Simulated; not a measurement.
BP (zincblende), relaxed with r2SCAN in a plane-wave code. The symmetry is F-43m (No. 216, cubic); a = 4.537 Å in the conventional setting, 11.67 Å³ an atom. Around B lie 4 P at 1.96 Å; around P lie 4 B at 1.96 Å.

The axes x, y and z are those of this cell:
```
CELL_PARAMETERS angstrom
0.00000 2.26832 2.26832
2.26832 0.00000 2.26832
2.26832 2.26832 0.00000
ATOMIC_POSITIONS crystal
B 0.00000 0.00000 0.00000
P 0.25000 0.25000 0.25000
```

Unstrained: PBE gives an indirect gap of 1.238 eV, from Γ to Γ–X (0.83 of the way from Γ); the least direct gap is 3.405 eV at Γ. With r2SCAN the valence top lies at Γ and the conduction bottom at Γ–X (0.83 of the way from Γ), 1.410 eV higher; the smallest vertical gap, at Γ, is 3.602 eV. The HSE06 gap is indirect, 1.964 eV (Γ to Γ–X (0.83 of the way from Γ)), below the direct gap of 4.344 eV at Γ. Meshes: PBE 10×10×10, r2SCAN 10×10×10, HSE06 6×6×6. Strains are changes of length per length, and xy shears are angles. After each strain the atoms were relaxed again with r2SCAN within the symmetry that the strain leaves, so tilts or polar shifts that break it weren't tested; points keep the names that they have in the unstrained zone. The values are computed, spin-unpolarised, and not measurements.

**Question.** One strain changed the r2SCAN stress by xx +0.20, yy +0.20, zz -0.02, xy +6.05 GPa (compression positive) and the gap by -0.230 eV (PBE), -0.239 eV (r2SCAN), -0.236 eV (HSE06). Which kind of strain was it, and roughly how large?

**Answer.** Xy shear, engineering strain (angle) -3.06 %. The pattern of the stress gives the kind; the size needs the stiffness, so it is an estimate.

**Question.** Estimate what epitaxial +4.83 % in the xy plane, free normal strain -1.98 % does to the gap.

**Answer.** PBE: the gap goes from 1.238 to 0.392 eV (-0.846 eV); the edges go from Γ → Γ–X (0.83) to Γ → Γ–X (0.81); with r2SCAN the top three valence levels at Γ, degenerate before, become 1+2 from the top over 624 meV. r2SCAN: the gap goes from 1.410 to 0.510 eV (-0.900 eV); the edges go from Γ → Γ–X (0.83) to Γ → Γ–X (0.81). HSE06: the gap goes from 1.964 to 1.067 eV (-0.897 eV); the edges go from Γ → Γ–X (0.83) to Γ → Γ–X (0.81). The r2SCAN energy rises by 62.5 meV an atom.

**Question.** One strain changed the r2SCAN stress by xx +3.88, yy +3.88, zz +16.07 GPa (compression positive) and the gap by -0.717 eV (PBE), -0.750 eV (r2SCAN), -0.748 eV (HSE06). Which kind of strain was it, and roughly how large?

**Answer.** Uniaxial -4.25 % along z, other directions held. The pattern of the stress gives the kind; the size needs the stiffness, so it is an estimate.

Where an edge lies off the special points, it is a point of the mesh or the k point where a search put PBE's edge or least direct gap, reused for the other functionals, whose own edges may lie a little apart.

The meshes of the hybrids are coarse, so their gaps aren't converged to the digits shown.

The splittings at Γ are without spin-orbit coupling, which regroups them where it is of like size or larger.

Wall-clock times with 2 atoms in the input: PBE single point (4 runs), 0.96 to 1.9 s each on 2 to 4 threads; r2SCAN single point (4 runs), 1.4 to 3.2 s each on 2 to 4 threads; HSE06 single point (4 runs), 12 to 35 s each on 2 to 4 threads, plus one NVIDIA H100 GPU for one of the runs. They ran on 2 to 4 threads of AMD EPYC 7R13 (Zen 3), where recorded, plus one NVIDIA H100 GPU for one of the runs. Each time covers all that its run computed. Some hosts were shared with other jobs. The program was a development build.
